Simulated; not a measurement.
# Structure search for TiSiTe4

Theory: DFT PBE, scalar-relativistic, plane waves, PAW. All cells share a 420 eV cutoff and Γ-centred k meshes spaced at most about 0.3 Å⁻¹ (about 0.25 or finer for metals, 2π included). Spin is collinear in cells that carry moments; the others ran without spin or lost their moments.

Energies over the elements count from the elements' standard structures at the same level, with no fitted energy shifts.

These are static total energies at zero pressure. The comparison covers the computed candidates alone. No dispersion correction is applied, so the spacing and binding between layers, chains or molecules are poorly described (Cmmm at 25.3 Å³/atom, P6mm at 28.9 Å³/atom), and this can change margins and order among such cells. Spin–orbit coupling, which can matter for Te, is left out. The reference form of Te is held partly by dispersion forces, which this level lacks. The magnetic state reached may not be the lowest.

Invented guesses were relaxed alike, and ends that match in structure, energy and magnetic state were merged. ΔE counts from the first row. Coordination counts Te atoms around Si and Ti (those within 1.25 times the shortest such distance or 1.15 times the sum of covalent radii, 1.27 where that leaves under three; a plus sign parts nearer from farther groups; the shortest distance is added where it exceeds 1.18 times the sum of covalent radii). The ends were matched against large subsets of the Crystallography Open Database and the Materials Project, so a missing match doesn't prove that a structure is unreported.

```csv
#,reached from,type and space group,atoms,Å³/atom,coordination,ΔE (meV/atom),gap on mesh (eV),moments,in databases
1,NbVO4 type (Cmmm),Cmmm (No. 65),6,28.8,"Ti 6, Si 6",0,0.00,none,no match
2,GdDyC4 type (Cmmm),Cmmm (No. 65),6,25.3,"Ti 8, Si 8 from 3.0 Å",238,0.00,none,no match
3,random cell,P6mm (No. 183),6,40.4,"Ti 1+6, Si 1",441,0.00,"parallel, 0.6 μB",no match
4,random cell,P6mm (No. 183),6,28.9,"Ti 6, Si 6 from 3.1 Å",452,0.00,none,no match
5,TmCdCu4 type (F-43m),F-43m (No. 216),6,28.4,"Ti 12 from 3.6 Å, Si 12 from 3.6 Å",1067,0.00,"parallel, 1.9 μB, with smaller opposite ones on Si",no match
```

The lowest: Space group Cmmm (No. 65), orthorhombic, a = 9.093 Å, b = 9.297 Å, c = 4.085 Å. Ti has 6 Te at 2.75–2.76 Å; Si has 6 Te at 2.71–2.81 Å; Te on a site of symmetry m2m is surrounded by 2 Ti at 2.75 Å and 1 Si at 2.81 Å; Te on a site of symmetry 2mm is surrounded by 2 Si at 2.71 Å and 1 Ti at 2.76 Å. Its energy over the elements is −0.15 eV/atom. A negative formation energy is needed for stability but isn't enough: competing phases decide. An observed structure of this formula, if there is one, may be missing.

```
CELL_PARAMETERS angstrom
4.54667 -4.64854 0.00000
4.54667 4.64854 0.00000
0.00000 0.00000 4.08506
ATOMIC_POSITIONS crystal
Ti 0.00000 0.00000 0.00000
Si 0.50000 0.50000 0.50000
Te 0.80194 0.19806 0.50000
Te 0.19806 0.80194 0.50000
Te 0.30401 0.30401 0.00000
Te 0.69598 0.69598 0.00000
```

The second: Space group Cmmm (No. 65), orthorhombic, a = 5.098 Å, b = 11.522 Å, c = 5.176 Å. Ti has 8 Te at 2.99–3.03 Å; Si is surrounded by 8 Te at 2.99–3.02 Å; Te on its first site is surrounded by 2 Ti at 2.99 Å, 2 Si at 3.02 Å and 1 Te at 3.11 Å; Te on its second site has 2 Si at 2.99 Å, 2 Ti at 3.03 Å and 1 Te at 3.14 Å. Counting Te atoms around Si and Ti, the first has Ti 6, Si 6 and the second has Ti 8, Si 8 from 3.0 Å. Cells relaxed within their symmetry can be saddle points.

```
Ti Si Te
1.0
     2.54878   -5.76077    0.00000
     2.54878    5.76077    0.00000
     0.00000    0.00000    5.17635
Ti Si Te
1 1 4
Direct
  0.00000 0.00000 0.00000
  0.50000 0.50000 0.50000
  0.63518 0.36482 0.00000
  0.13634 0.86366 0.50000
  0.86366 0.13634 0.50000
  0.36482 0.63518 0.00000
```

Some types were kept out of the candidates beforehand, so the set may lack a known form.
